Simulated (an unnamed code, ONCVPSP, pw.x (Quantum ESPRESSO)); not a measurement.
**Equation-of-state test of one ONCV potential (tin (Sn))**

Sn, optimised norm-conserving Vanderbilt (ONCV), made with ONCVPSP 4.0.1.1 (patched build) (PBE, scalar-relativistic). Core [Kr] 4d10, reference 5s2 5p2. Waves: 5s: rc 1.75 bohr, ncon 4, nbas 7, qcut 2.9 1/bohr, 2 projectors, debl 2.1 Ha; 5p: rc 2.70 bohr, ncon 4, nbas 7, qcut 2.5 1/bohr, 1 projector; d scattering state at 0.36 Ha: rc 2.45 bohr, ncon 4, nbas 9, qcut 3.8 1/bohr, 1 projector. Local part: polynomial inside 1.65 bohr (lpopt 4, dvloc0 0 Ha). Core correction: polynomial model core, fcfact 0.65.

Atomic tests: cutoffs needed: 11 Ha and 26 Ha (the cutoffs (Ha) at which the residual kinetic energy of the hardest occupied pseudo-wave falls to 1 and 0.1 mHa per electron); ghost test: no bound ghost flagged; GHOST(+) flagged for s at 68.1 eV; largest excitation error: -376 meV (all-electron minus pseudo) for 5s1 5p0, out of 4 test configurations.

Crystal test: diamond Sn in pw.x 7.5, no spin, 8³ k-points, Fermi–Dirac smearing 0.01 Ry, cutoffs 60/240 Ry. The reference is all-electron LAPW (unnamed code) with the same functional, mesh and smearing; V0 and B0 come from Birch–Murnaghan fits to the pressures at five volumes. Errors are pseudo minus all-electron; Δ is the rms difference of the E(V) curves that follow from these fits, minima aligned, over ±6 % about the mean V0. Mesh and smearing are coarse, so the numbers serve the comparison and aren't converged zero-temperature values; the lattice is a test structure that the element need not adopt.

```csv
V (Å³/atom),P all-electron (GPa),P pseudo (GPa)
34.936,2.25,0.92
35.856,1.13,-0.10
36.775,0.16,-0.98
37.694,-0.67,-1.74
38.614,-1.39,-2.39
```

All-electron: a0 = 6.661 Å (V0 = 36.95 Å³/atom), B0 = 35.1 GPa.

Pseudopotential: mean pressure error (GPa): -1.16; a0 (Å): 6.589; a0 error (%): -1.08; B0 error (%): +6.8; Δ (meV/atom): 9.4. This is a poor potential for the solid.

Task: At the middle volume, how do free energy and pressure move when the wave cutoff is lowered (ecutrho kept at four times it)?

Result:

| cutoff (Ry) | shift of F (meV/atom) | shift of P (GPa) |
| --- | --- | --- |
| 27 | +32.6 | -0.11 |
| 36 | +16.9 | -0.18 |
| 48 | +1.8 | -0.07 |

The run at the middle volume (29 k-points, 7 iterations) took about 31 s on one core of a shared host (Neoverse-N1, 64 threads, 124 GiB, load 58).
